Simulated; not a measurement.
## C, beta-Sn type: geometry optimisation

Method: DFT, RPBE, plane waves (420 eV) with PAW, scalar-relativistic. The PAW files were generated under PBE, with cores re-solved for the functional.

k-point mesh 17×17×12, Fermi-Dirac smearing 0.1 eV, no spin polarisation. Cell and atoms relax.

Starting structure:

```yaml
crystal:
  lattice:
    - [-1.8529167617, 1.8529167617, 1.0116925519]
    - [1.8529167617, -1.8529167617, 1.0116925519]
    - [1.8529167617, 1.8529167617, -1.0116925519]
  atoms:
    - { symbol: C, position: [0.0, 0.0, 0.0] }
    - { symbol: C, position: [0.75, 0.25, 0.5] }
hamiltonian:
  xc: rpbe
  pseudopotentials:
    kind: paw
    paw:
      C: "pseudopotentials/C.paw"
basis:
  ecutwfc: 420
  fft_grid_basis: typed
kpoints:
  mp_grid: { grid: [17, 17, 12], shift: [0, 0, 0] }
magnetization:
  spin_polarized: false
scf:
  occupations: { method: fermi_dirac, width: 0.1 }
relax:
  max_steps: 60
  f_tol: 0.01
  cell: {}
```

Question: What cell does the relaxation end in?

Answer: Fd-3m with a = 3.589 Å; 5.78 Å³ per atom against 6.95 at the start (-16.8 %).

The cell has left the beta-Sn structure type; it ends in Fd-3m.

Question: How much energy does the relaxation gain?

Answer: 3047.1 meV per atom.

The k-point mesh keeps fewer symmetry operations than the starting structure has, so the cell can leave it.

The RPBE relaxation behind this (2 atoms in its input) took 89 s (wall time) on 2 threads of Arm Neoverse V1. The host was shared with other jobs. The program was a development build.
